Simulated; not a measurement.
input.yaml

```yaml
crystal:
  lattice:
    - [-2.1423538458, 1.7625747297, 1.5696851203]
    - [1.7625747297, -2.1423538458, 1.5696851203]
    - [3.9495236139, 3.9495236139, -2.265251267]
  atoms:
    - { symbol: Mg, position: [0.9585020798, 0.0414979202, 1.0] }
    - { symbol: Mg, position: [0.7914979202, 0.2085020798, 0.5] }
hamiltonian:
  xc: pbesol
  pseudopotentials:
    kind: paw
    paw:
      Mg: "pseudopotentials/Mg.paw"
basis:
  ecutwfc: 420
  fft_grid_basis: typed
kpoints:
  mp_grid: { grid: [21, 21, 10], shift: [0, 0, 0] }
magnetization:
  spin_polarized: false
scf:
  occupations: { method: fermi_dirac, width: 0.1 }
output:
  write_density: true
  write_potential: true
  elf: true
  volumetric_format: npy
```

Output

```
Warning: the record states the generating functional pbe (its physics header spells it `PBE`), which answers neither for hamiltonian.xc's functional nor for the pbesol family's — results may be inconsistent (PPs are generated against a specific XC)
Engine: dft, aarch64-unknown-linux-gnu
Pseudopotentials: kind: paw
Pseudopotential: Mg, paw, valence charge 10, recommended cutoff 420 eV (normal) 
Functional definition: PBEsol
  exchange = pbesol_x
  correlation = pbesol_c
Crystal: 2 atoms, lattice volume = 45.058 Å³
Basis set: ecut = 420 eV, 881 PW (Γ)
Bands: 14, of which v1, the nominal top of the filled ones, is band 10 counted from 1 (9 counted from 0)
Symmetry: 4 space group operations
Space group: C2/c (ITA 15), of the structure as read, at distance tolerance 3.6e-5 Å
k-points: 1166 of 4410
Non-local potential: Mg, projectors of the file, l = 0: 3, l = 1: 2, l = 2: 1
PAW form: soft (Blöchl's): semilocal exchange-correlation on the pseudo side does not see the compensation charge
PAW frozen core: Mg, regenerated for the run's functional, and the local potential with it (the file was generated under x = pbe(κ = 0.804, μ = 0.2195149727645171), c = pbe(β = 0.06672455060314922))
PAW one-centre angular grid: Mg, 110 points (default); XC on 64 Gauss nodes
Initial density: superposition of atomic densities (neutral atoms: chi_scale 0, normalization atom), corrected by the library's trained network
Initial wavefunctions: pseudopotential atomic-orbital guess
Functional: x = pbesol(κ = 0.804, μ = 0.12345679012345678), c = pbesol(β = 0.046)
SCF iter   1: F=—  HF=-3824.117259 eV  |F-HF|=—  |Δ(HF+E_count)|=         —  Δρ=2.02e-3  dr2=9.18e-4  ethr=1.77e-3  ⟨swp⟩=5.0  Hψ=81360  notcnv=0
SCF iter   2: F=—  HF=-3824.116006 eV  |F-HF|=—  |Δ(HF+E_count)|=   1.25e-3  Δρ=9.28e-4  dr2=2.62e-4  ethr=4.59e-6  ⟨swp⟩=2.5  Hψ=37562  notcnv=0
SCF iter   3: F=—  HF=-3824.115907 eV  |F-HF|=—  |Δ(HF+E_count)|=   9.87e-5  Δρ=1.47e-4  dr2=8.78e-6  ethr=1.31e-6  ⟨swp⟩=2.0  Hψ=27339  notcnv=0
SCF iter   4: F=—  HF=-3824.115907 eV  |F-HF|=—  |Δ(HF+E_count)|=   8.90e-8  Δρ=4.56e-5  dr2=4.14e-7  ethr=4.39e-8  ⟨swp⟩=2.0  Hψ=26767  notcnv=0
iter 5 did not close the SCF: its close was put off for the readings that it lacked (scf_convergence_deferred on its scf_iter line)
SCF iter   5: F=-3824.115907 eV  HF=-3824.115907 eV  |F-HF|=3.10e-8  |Δ(HF+E_count)|=   4.13e-7  Δρ=1.06e-5  dr2=2.29e-8  ethr=2.07e-9  ⟨swp⟩=2.0  Hψ=27158  notcnv=0
SCF iter   6: F=-3824.115907 eV  HF=-3824.115907 eV  |F-HF|=5.00e-12  |Δ(HF+E_count)|=   2.02e-8  Δρ=3.00e-7  dr2=1.52e-11  ethr=1.15e-10  ⟨swp⟩=1.0  Hψ=48473  notcnv=0
SCF 1 converged in 6 iterations: F = -3824.115907 eV  dr2 = 1.52e-11
SCF converged after 6 iterations
Free energy (F): -3824.115907 eV
Harris-Foulkes:  -3824.115907 eV  (|F-HF|=5.00e-12)
Internal energy: -3824.090221 eV  (E = F + TS)
E sigma→0 (E₀):  -3824.103064 eV
Entropy (-TS):   -0.025686 eV (-12.843 meV/atom)
Fermi energy:    5.769716 eV
--- Per-component energies (eV) ---
  E_band       = -709.067157
  E_kinetic    = 149.953287
  E_local      = -3226.134726  (includes V_loc(G=0)·N_el)
  E_nonlocal   = 192.727573
  E_hartree    = 1150.583115
  E_xc         = -56.357997
  E_vxc        = -73.069699  (∫ρ·V_xc dr)
  E_paw        = -562.521022  (= ΣΔE_a)
  E_vpaw       = -53.709720  (= ΣTr[D̂ρ^β])
  E_aug_tail   = -0.000005  (compensation charges beyond the density's cutoff)
  E_ewald      = -1472.458171
  E_core_change = 0.117725  (= ΣΔE_core)
  E_smearing   = -0.025686  (= −TS)
  E_closure    = 0.000000  (closes the sum)
  Σ components = -3824.115907   (vs F -3824.115907, Δ=0.00e0)
--- Band table (eV; the first three rows and the last of 1166) ---
  k-point 0: bands = ["-69.8619", "-69.8585", "-36.8222", "-36.7911", "-36.7910", "-36.7856", "-36.7855", "-36.7854", "-1.2488", "4.1025", "4.6126", "16.6906", "16.7147", "16.8167"]
  k-point 1: bands = ["-69.8619", "-69.8586", "-36.8213", "-36.7910", "-36.7909", "-36.7865", "-36.7856", "-36.7855", "-1.1911", "3.2871", "5.5268", "16.7359", "16.7599", "16.8552"]
  k-point 2: bands = ["-69.8616", "-69.8588", "-36.8187", "-36.7906", "-36.7905", "-36.7891", "-36.7860", "-36.7859", "-1.0183", "2.3619", "6.7486", "15.8519", "16.8693", "16.8931"]
  k-point 1165: bands = ["-69.8582", "-69.8582", "-36.8187", "-36.8187", "-36.7952", "-36.7952", "-36.7944", "-36.7944", "4.4172", "4.4172", "5.5312", "5.5312", "13.8311", "13.8311"]
```

The run behind this (2 atoms in its input) needed 18 s on 2 threads (processor not recorded). The program was a development build.
